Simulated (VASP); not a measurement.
# BeSe in VASP: one cell, several levels of theory, part 2 of 2

VASP 6.6.1, plane waves, PAW.

## (3) PBE0 at this geometry

PBE orbitals are made first, and the hybrid starts from them.

File INCAR (PBE start):

```
ENCUT = 520.000000
SIGMA = 0.010000
EDIFF = 1.00e-05
GGA = PE
PREC = Accurate
ISMEAR = 0
NBANDS = 11
NELM = 120
LASPH = .TRUE.
LCHARG = .FALSE.
LWAVE = .TRUE.
LREAL = .FALSE.
```

File INCAR:

```
AEXX = 0.250000
ENCUT = 520.000000
SIGMA = 0.010000
EDIFF = 1.00e-07
ALGO = Normal
GGA = PE
PREC = Accurate
PRECFOCK = Fast
IBRION = -1
ISIF = 2
ISMEAR = 0
ISTART = 1
NBANDS = 11
NELM = 120
NSW = 0
LASPH = .TRUE.
LCHARG = .FALSE.
LHFCALC = .TRUE.
LWAVE = .FALSE.
LREAL = .FALSE.
HFRCUT = -1
```

File KPOINTS:

```
KPOINTS created by Atomic Simulation Environment
0
Gamma
6 6 6
0 0 0
```

File KPOINTS_OPT:

```
special points
6
Reciprocal
0.0000000000 0.0000000000 0.0000000000 1
0.5000000000 0.0000000000 0.5000000000 1
0.5000000000 0.2500000000 0.7500000000 1
0.3750000000 0.3750000000 0.7500000000 1
0.5000000000 0.5000000000 0.5000000000 1
0.6250000000 0.2500000000 0.6250000000 1
```

File POSCAR:

```
Be Se
 1.0000000000000000
    -0.0000000000000000    2.5810353740689878    2.5810353740689878
     2.5810353740689878    0.0000000000000000    2.5810353740689878
     2.5810353740689878    2.5810353740689878    0.0000000000000000
 Be  Se
   1   1
Cartesian
  0.0000000000000000  0.0000000000000000  0.0000000000000000
  1.2905176870344939  1.2905176870344939  1.2905176870344939
```

Run with:

```bash
mpirun -np 1 vasp_std
```

The files below are those of the last stage.

Standard output, without the iteration lines:

```text
POSCAR found type information on POSCAR BeSe
 POSCAR found :  2 types and       2 ions
 LDA part: xc-table for (Slater+PW92), standard interpolation
 found WAVECAR, reading the header
 POSCAR, INCAR and KPOINTS ok, starting setup
 FFT: planning ... GRIDC
 FFT: planning ... GRID_SOFT
 FFT: planning ... GRID
 HFRCUT set to (new)   12.1039095395370
 reading WAVECAR
 the WAVECAR file was read successfully
 initial charge from wavefunction
 entering main loop
 Start KPOINTS_OPT (optional k-point list driver)
k-point batch [1-6\6]
```

OSZICAR:

```text
N       E                     dE             d eps       ncg     rms          rms(c)
DAV:   1    -0.107004656610E+02   -0.10700E+02   -0.31483E-01   398   0.397E+00    0.163E+00
DAV:   2    -0.107027791570E+02   -0.23135E-02   -0.49473E-03   406   0.450E-01    0.111E+00
DAV:   3    -0.107020838642E+02    0.69529E-03   -0.40504E-04   409   0.117E-01    0.644E-01
DAV:   4    -0.107018682912E+02    0.21557E-03   -0.19520E-04   405   0.738E-02    0.366E-01
DAV:   5    -0.107018071091E+02    0.61182E-04   -0.51949E-05   437   0.400E-02    0.205E-01
DAV:   6    -0.107017869326E+02    0.20176E-04   -0.10710E-05   437   0.205E-02    0.113E-01
DAV:   7    -0.107017802280E+02    0.67046E-05   -0.29268E-06   422   0.114E-02    0.612E-02
DAV:   8    -0.107017782529E+02    0.19751E-05   -0.98083E-07   426   0.658E-03    0.326E-02
DAV:   9    -0.107017777855E+02    0.46742E-06   -0.31612E-07   422   0.383E-03    0.172E-02
DAV:  10    -0.107017777436E+02    0.41856E-07   -0.10187E-07   267   0.227E-03
   1 F= -.10701778E+02 E0= -.10701778E+02  d E =-.893662E-15
       N       E                     dE             ncg
DAV:   1     0.283273099575E+03   -0.15610E+04      132
DAV:   2     0.874541205185E+02   -0.19582E+03      188
DAV:   3     0.749611758992E+02   -0.12493E+02      170
DAV:   4     0.748536532030E+02   -0.10752E+00      170
DAV:   5     0.748530818246E+02   -0.57138E-03      173
DAV:   6     0.748530801737E+02   -0.16509E-05      170
DAV:   7     0.748530801649E+02   -0.88581E-08      173
```

OUTCAR, selected sections:

```text
k-points           NKPTS =     16   k-points in BZ     NKDIM =    216   number of bands    NBANDS=     11

   NELECT =       8.0000    total number of electrons

   dimension x,y,z NGX =    28 NGY =   28 NGZ =   28
   dimension x,y,z NGXF=    56 NGYF=   56 NGZF=   56

  energy-cutoff  :      520.00
  volume of cell :       34.39
      direct lattice vectors                 reciprocal lattice vectors
     0.000000000  2.581035374  2.581035374    -0.193720708  0.193720708  0.193720708
     2.581035374  0.000000000  2.581035374     0.193720708 -0.193720708  0.193720708
     2.581035374  2.581035374  0.000000000     0.193720708  0.193720708 -0.193720708

 k-points in reciprocal lattice and weights: KPOINTS created by Atomic Simulation Env
   0.00000000  0.00000000  0.00000000       0.005
   0.16666667  0.00000000  0.00000000       0.037
   0.33333333  0.00000000  0.00000000       0.037
   0.50000000  0.00000000  0.00000000       0.019
   0.16666667  0.16666667  0.00000000       0.028
   0.33333333  0.16666667  0.00000000       0.111
   0.50000000  0.16666667  0.00000000       0.111
  -0.33333333  0.16666667  0.00000000       0.111
[... 8 more k-points ...]

 E-fermi :   2.3624

 k-point     1 :       0.0000    0.0000    0.0000
  band No.  band energies     occupation
      1     -12.7953      2.00000
      2       2.3122      2.00000
      3       2.3122      2.00000
      4       2.3122      2.00000
      5       8.3678      0.00000
      6       9.1086      0.00000
      7       9.1086      0.00000
      8       9.1086      0.00000
      9      16.2840      0.00000
     10      16.8035      0.00000
     11      16.8035      0.00000

 k-point     2 :       0.1667    0.0000    0.0000
  band No.  band energies     occupation
      1     -12.4988      2.00000
      2       0.1562      2.00000
      3       1.9497      2.00000
      4       1.9497      2.00000
      5       8.5811      0.00000
      6       9.6952      0.00000
      7       9.6952      0.00000
      8      11.0166      0.00000
      9      15.5426      0.00000
     10      15.5426      0.00000
     11      16.4789      0.00000

 k-point     3 :       0.3333    0.0000    0.0000
  band No.  band energies     occupation
      1     -11.7785      2.00000
      2      -2.7034      2.00000
      3       1.3839      2.00000
      4       1.3839      2.00000
      5       8.4094      0.00000
      6      10.1633      0.00000
      7      10.1633      0.00000
      8      13.7070      0.00000
      9      16.2414      0.00000
     10      16.2414      0.00000
     11      16.3816      0.00000

 k-point     4 :       0.5000    0.0000    0.0000
  band No.  band energies     occupation
      1     -11.3066      2.00000
      2      -3.9464      2.00000
      3       1.1504      2.00000
      4       1.1504      2.00000
      5       8.3242      0.00000
      6      10.0855      0.00000
      7      10.0855      0.00000
      8      14.2027      0.00000
      9      17.8832      0.00000
     10      18.7306      0.00000
     11      18.7306      0.00000

 k-point     5 :       0.1667    0.1667    0.0000
  band No.  band energies     occupation
      1     -12.4000      2.00000
      2       0.4685      2.00000
      3       1.2962      2.00000
      4       1.2962      2.00000
      5       8.2871      0.00000
      6      10.2069      0.00000
      7      10.7676      0.00000
      8      10.7676      0.00000
      9      13.7274      0.00000
     10      17.4100      0.00000
     11      17.5847      0.00000

 k-point     6 :       0.3333    0.1667    0.0000
  band No.  band energies     occupation
      1     -11.8117      2.00000
      2      -1.8169      2.00000
      3       0.6780      2.00000
      4       0.6880      2.00000
      5       8.4356      0.00000
      6      10.5940      0.00000
      7      11.2533      0.00000
      8      11.7062      0.00000
      9      15.6027      0.00000
     10      17.8350      0.00000
     11      17.9576      0.00000

 k-point     7 :       0.5000    0.1667    0.0000
  band No.  band energies     occupation
      1     -11.1995      2.00000
      2      -3.4943      2.00000
      3      -0.0874      2.00000
      4       0.6110      2.00000
      5       8.6476      0.00000
      6      10.6606      0.00000
      7      11.4109      0.00000
      8      13.2322      0.00000
      9      16.4911      0.00000
     10      18.7664      0.00000
     11      19.1227      0.00000

 k-point     8 :      -0.3333    0.1667    0.0000
  band No.  band energies     occupation
      1     -11.3613      2.00000
      2      -3.1005      2.00000
      3      -0.3681      2.00000
      4       1.0945      2.00000
      5       9.1092      0.00000
      6      10.6306      0.00000
      7      10.9165      0.00000
      8      13.6657      0.00000
      9      15.4505      0.00000
     10      16.5398      0.00000
     11      19.3166      0.00000

 k-point     9 :      -0.1667    0.1667    0.0000
  band No.  band energies     occupation
      1     -12.0529      2.00000
      2      -1.2112      2.00000
      3       0.3268      2.00000
      4       1.8049      2.00000
      5       9.3692      0.00000
      6      10.0871      0.00000
      7      10.4195      0.00000
      8      11.8313      0.00000
      9      14.2395      0.00000
     10      16.4704      0.00000
     11      18.1077      0.00000

 k-point    10 :       0.3333    0.3333    0.0000
  band No.  band energies     occupation
      1     -11.4340      2.00000
      2      -2.0909      2.00000
      3      -0.0493      2.00000
      4      -0.0493      2.00000
      5       7.1546      0.00000
      6       8.8958      0.00000
      7      13.9239      0.00000
      8      13.9239      0.00000
      9      16.1427      0.00000
     10      19.1761      0.00000
     11      19.5641      0.00000

 k-point    11 :       0.5000    0.3333    0.0000
  band No.  band energies     occupation
      1     -10.9465      2.00000
      2      -2.9238      2.00000
      3      -1.1517      2.00000
      4      -0.2216      2.00000
      5       7.4117      0.00000
      6       9.5468      0.00000
      7      14.1374      0.00000
      8      14.3408      0.00000
      9      17.5753      0.00000
     10      19.2638      0.00000
     11      19.3853      0.00000

 k-point    12 :      -0.3333    0.3333    0.0000
  band No.  band energies     occupation
      1     -10.9109      2.00000
      2      -2.7644      2.00000
      3      -2.1219      2.00000
      4       0.2603      2.00000
      5       8.1431      0.00000
      6      12.6863      0.00000
      7      13.0965      0.00000
      8      13.6913      0.00000
      9      14.1792      0.00000
     10      16.1642      0.00000
     11      20.9196      0.00000

 k-point    13 :       0.5000    0.5000    0.0000
  band No.  band energies     occupation
      1     -10.7944      2.00000
      2      -3.2879      2.00000
      3      -0.5621      2.00000
      4      -0.5621      2.00000
      5       6.4959      0.00000
      6       8.1432      0.00000
      7      16.2703      0.00000
      8      16.2703      0.00000
      9      19.0821      0.00000
     10      19.3411      0.00000
     11      20.7306      0.00000

 k-point    14 :       0.5000    0.3333    0.1667
  band No.  band energies     occupation
      1     -11.2484      2.00000
      2      -2.5658      2.00000
      3      -0.9662      2.00000
      4       0.2296      2.00000
      5       9.1307      0.00000
      6      10.5022      0.00000
      7      10.9583      0.00000
      8      13.8185      0.00000
      9      16.3525      0.00000
     10      17.4231      0.00000
     11      20.0404      0.00000

 k-point    15 :      -0.3333    0.3333    0.1667
  band No.  band energies     occupation
      1     -10.9100      2.00000
      2      -3.0218      2.00000
      3      -1.4880      2.00000
      4      -0.2603      2.00000
      5       9.7050      0.00000
      6      10.2197      0.00000
      7      12.9928      0.00000
      8      13.3878      0.00000
      9      14.7790      0.00000
     10      19.1444      0.00000
     11      19.5052      0.00000

 k-point    16 :      -0.3333    0.5000    0.1667
  band No.  band energies     occupation
      1     -10.7667      2.00000
      2      -2.8562      2.00000
      3      -1.3973      2.00000
      4      -1.0737      2.00000
      5       8.5730      0.00000
      6       9.9912      0.00000
      7      13.2330      0.00000
      8      13.9727      0.00000
      9      17.9196      0.00000
     10      18.1614      0.00000
     11      20.5184      0.00000

  Total       -0.1660541     -0.1660541     -0.1660541      0.0000000      0.0000000     -0.0000000
  in kB       -7.7365664     -7.7365664     -7.7365664      0.0000000      0.0000000     -0.0000000
  external PRESSURE =      -7.7365664 kB  Pullay stress =       0.0000000 kB

 POSITION                                       TOTAL-FORCE (eV/Angst)
 -----------------------------------------------------------------------------------
      0.00000      0.00000      0.00000        -0.000000     -0.000000     -0.000000
      1.29052      1.29052      1.29052         0.000000      0.000000      0.000000
 -----------------------------------------------------------------------------------
    total drift:                                0.000000      0.000000      0.000000

  FREE ENERGIE OF THE ION-ELECTRON SYSTEM (eV)
  ---------------------------------------------------
  free  energy   TOTEN  =       -10.7017777436 eV

  energy  without entropy=      -10.7017777436  energy(sigma->0) =      -10.70177774
```

Wall time 6.2 min (1 MPI rank of Intel Xeon Platinum 8488C, shared host); peak memory 0.19 GiB. That is the last stage alone.

The levels at the points of KPOINTS_OPT are read from vasprun.xml.

Near the gap, in eV above the top of the last filled band v; c is the band after it:

| point | v−1 | v | c | c+1 |
| --- | --- | --- | --- | --- |
| Γ | 0.00 | 0.00 | 6.06 | 6.80 |
| X | -2.87 | -2.87 | 4.18 | 5.83 |
| W | -4.12 | -3.54 | 7.82 | 9.09 |
| K | -4.35 | -2.39 | 5.37 | 8.62 |
| L | -1.16 | -1.16 | 6.01 | 7.77 |
| U | -4.35 | -2.39 | 5.37 | 8.62 |

Gap with PBE0: 4.18 eV, valence top at Γ, conduction bottom at (0.50, 0.50, 0.00). Least direct gap: 6.06 eV. Pressure: -0.77 GPa; the forces vanish within 0.01 eV/Å.

## (4) Results

What follows sums up all 2 parts.

```
level  gap (eV)  pressure (GPa)
HSE06      3.50           -0.79
 PBE0      4.18           -0.77
```

What this shows: The gap runs from 3.50 eV (HSE06) to 4.18 eV (PBE0).
